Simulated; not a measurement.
# YN with Be replacing Y — gradients around a point defect

Defect: Be replacing Y, cell charge -1, 54 atoms; a supercell of YN (rock salt type, Fm-3m) built from a computed structure from the Materials Project (it need not be an observed phase), with the ions relaxed around the defect (PBE).

Space group Fm-3m (No. 225); a = 14.6902 Å.

| site | Wyckoff | site symmetry | x | y | z |
| --- | --- | --- | --- | --- | --- |
| Be | 4a | m-3m | 0.0000 | 0.0000 | 0.0000 |
| Y2 | 48h | m.m2 | 0.1643 | 0.1643 | 0.0000 |
| Y5 | 32f | .3m | 0.3336 | 0.1664 | 0.1664 |
| Y15 | 24e | 4m.m | 0.5000 | 0.5000 | 0.3329 |
| N28 | 32f | .3m | 0.1663 | 0.1663 | 0.1663 |
| N30 | 24e | 4m.m | 0.5000 | 0.5000 | 0.1678 |
| N32 | 48i | m.m2 | 0.5000 | 0.3334 | 0.3334 |
| N41 | 4b | m-3m | 0.5000 | 0.5000 | 0.5000 |

One atom of each set is listed; the run and its k-mesh use a cell of 54 atoms with edges of 10.39, 10.39, 10.39 Å.

Level of theory: DFT, r2SCAN, plane waves and PAW, scalar-relativistic, 500 eV cutoff, Γ-centred 2×2×2 k-points, Fermi–Dirac smearing 0.01 eV, cell charge -1.

Conventions: |V_zz| ≥ |V_yy| ≥ |V_xx|, η = (V_xx − V_yy)/V_zz, C_Q = eQV_zz/h.

Moments used: Q(9Be) = 52.88 mb; Q(14N) = 20.44 mb. A dash for C_Q marks nuclei without such a moment.

Q: What gradients do the nuclei at and around the defect feel?

A: The run is not spin-polarised.

```tsv
site	atoms alike	distance (Å)	V_zz (10²¹ V/m²)	η	C_Q (MHz)
Be	1	0.00	0.00	–	0
N30	6	2.47	2.54	0.00	1.26
Y2	12	3.41	0.36	0.57	–
N28	8	4.23	0.012	0.00	0.006
Y15	6	4.89	0.63	0.00	–
N32	12	5.48	0.15	0.14	0.075
Y5	8	6.00	0.15	0.00	–
N41	1	7.35	0.00	–	0
```

In the pure host every site is cubic and has no gradient, so all of these come from the defect and its images; values under about 0.05 can also be noise of the relaxation.

The impurity has 6 N at 2.47 Å.

The defect repeats with the cell of 54 atoms, so it feels its images. N32, Y5 and N41 lie about as near to a second image as to the first, so V_zz and η there (zeros too) aren't those beside a lone defect. The relaxation keeps the site symmetry m-3m of the start, so the impurity can't leave its site; a start off the site could end lower. A uniform background compensates the cell's charge. Without spin–orbit coupling (the program notes it for Y) the gradients can shift by some per cent, and by up to a factor of two as the program warns. With a gap of 0.7 eV on this mesh, small gradients can still move by 0.1 × 10²¹ V/m² or more as the k-mesh gets denser.

Timing: the run behind this (54 atoms in its input) took 2.5 min of wall time on one thread of Arm Neoverse V2. Launch command: `dft run input.yaml --threads 1 --pin off --max-ram 3072MiB --backend cpu --events-out ev --progress --plain --runs-dir out`. The machine was shared, and the program was a development build.
